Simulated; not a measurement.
# F started on a P site in zincblende AlP, 64 atoms, charge +2

All numbers come from an electronic-structure code (PAW, plane waves, no spin–orbit coupling) at the single k point (¼, ¼, ¼) without its symmetry partners. The atoms were relaxed with PBEsol in a fixed cell; other functionals are single points on those atoms unless said otherwise. The valence top and gap of the host come from its small cell on a dense mesh, with the band extrema sought between the mesh points, lined up by the mean potential, PBEsol gap 1.45 eV, HSE06 gap 2.28 eV. The charge correction uses an assumed dielectric constant of 9.8.

Cell: a = 10.940 Å, b = 10.940 Å, c = 10.940 Å, α = 90.00°, β = 90.00°, γ = 90.00°.

Nearest atoms after relaxation, from the placed atom (for vacancies from the middle of the vacant sites): Al at 1.91 Å, Al at 1.92 Å, P at 3.35 Å, P at 3.35 Å, P at 3.35 Å, P at 3.35 Å, Al at 3.47 Å, Al at 3.47 Å.

Chemical potentials μ are those of reference phases of the elements at zero temperature by the same functional (the usual solids, diamond for C, grey Sn, and the molecules H2, N2, O2, F2, Cl2, Br2 and S8).

```tsv
functional	E(defect) − E(host) − Σ nμ + q·E_VBM (eV)	monopole (eV)	alignment (eV)	formation energy at E_F = VBM (eV)	moment (μB)	wall time, shared host
PBEsol	-2.86	0.76	-0.30	-2.40	0 (no spin)	74 s on 7 threads of Neoverse-V2 (relaxation)
```

Estimate the formation energy and moment that HSE06 gives on these atoms.

-3.15 eV at E_F = VBM (-3.63 eV before the monopole term 0.76 eV and the alignment -0.28 eV), moment 0 (no spin).

How does the monopole term follow by hand for this cubic cell?

q²·α·e²/(4πε₀)/(2εL) with the Madelung constant α = 2.837 and e²/4πε₀ = 14.40 eV·Å: 4 × 2.837 × 14.40 / (2 × 9.8 × 10.940) = 0.76 eV.

HSE06 one-electron levels near the gap (the ten most localised at most), from the host's valence top, not corrected for the charge's images:

| level (eV) | spin | filling | atoms sharing it | element of the atom with most weight |
| --- | --- | --- | --- | --- |
| -0.18 | both | 2.00 | 45.4 | spread |
| -0.15 | both | 2.00 | 46.2 | spread |
| 2.27 | both | 0.00 | 22.3 | spread |

All elements are taken at their own reference at once; growth conditions shift these energies, within the limits that competing phases set.

One k point and a cell of this size can leave errors of several tenths of an eV in such numbers.
